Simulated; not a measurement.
Level of theory: DFT PBE, scalar-relativistic, plane waves, PAW. Settings: cutoff 420 eV, Γ-centred meshes spaced at most about 0.3 Å⁻¹, and about 0.25 Å⁻¹ or finer for metals (2π included), Gaussian smearing. No spin polarisation.

These are static total energies at zero pressure.

Compare these two cells of Ta3TiSi8, each relaxed at this level.

A.

```
CELL_PARAMETERS angstrom
4.83371 0.00000 0.00000
1.19450 4.81481 0.00000
1.25800 1.20580 7.51004
ATOMIC_POSITIONS crystal
Ti 0.75085 0.75049 0.25043
Ta 0.87377 0.87548 0.62518
Ta 0.37590 0.37466 0.12475
Ta 0.24904 0.24954 0.74943
Si 0.39827 0.69966 0.79923
Si 0.88487 0.20582 0.29506
Si 0.85624 0.54876 0.95566
Si 0.36143 0.04524 0.45011
Si 0.72989 0.42560 0.57348
Si 0.22691 0.92248 0.07870
Si 0.77161 0.07330 0.92639
Si 0.27121 0.57897 0.42157
```

B.

```
CELL_PARAMETERS angstrom
2.40106 -4.19548 0.00000
2.40106 4.19548 0.00000
0.00000 0.00000 8.67728
ATOMIC_POSITIONS crystal
Ti 0.00000 0.00000 0.50000
Ta 0.50000 0.50000 0.00000
Ta 0.00000 0.50000 0.24947
Ta 0.50000 0.00000 0.75053
Si 0.15331 0.84669 0.00000
Si 0.65145 0.34855 0.50000
Si 0.84669 0.15331 0.00000
Si 0.34855 0.65145 0.50000
Si 0.34063 0.15229 0.25236
Si 0.84771 0.65937 0.74764
Si 0.65937 0.84771 0.25236
Si 0.15229 0.34063 0.74764
```

Problem. Which placement of the atoms is lower in energy, and by how much?

Solution. They are level within the accuracy (under 1 meV/atom apart). The two share one framework of sites and differ in which element sits where. A has space group P1 (No. 1), 14.6 Å³/atom and no gap on its mesh; B has space group C222 (No. 21), 14.6 Å³/atom and no gap. Counting Si atoms around Ta and Ti (those within 1.25 times the shortest such distance or 1.15 times the sum of covalent radii, 1.27 where that leaves under three), A and B both have Ta 10, Ti 10. A and B both hold Si–Si bonds in all directions. In A, Ti has 8 Si at 2.58–2.71 Å, 2 Si at 2.90–2.92 Å and 4 Ta at 3.24–3.25 Å; Ta on its first site is surrounded by 10 Si at 2.61–2.93 Å, 1 Ti at 3.24 Å and 3 Ta at 3.24–3.25 Å; Si on its first site is surrounded by 3 Si at 2.53–2.58 Å, 4 Ta at 2.62–2.71 Å, 2 Si at 2.91 Å, 1 Ta at 2.93 Å and 4 Si at 3.25–3.26 Å; 9 more sites not described. In B, Ti has 8 Si at 2.58–2.72 Å, 2 Si at 2.92 Å and 4 Ta at 3.25 Å; Ta on a site of symmetry 222 has 8 Si at 2.63–2.72 Å, 2 Si at 2.91 Å and 4 Ta at 3.24 Å; Si on a site of symmetry 2 has 3 Si at 2.54–2.57 Å, 4 Ta at 2.60–2.72 Å, 2 Si at 2.90 Å, 1 Ta at 2.91 Å and 4 Si at 3.24–3.28 Å; 3 more sites not described. Both come from invented guesses. Shaken at random and relaxed again, B came back. Checks on A: no imaginary mode at Γ (other wave vectors untested).

For metals, differences of a few meV/atom aren't resolved. Spin–orbit coupling, which can matter for Ta, is left out. Cells without such a test can be saddle points.
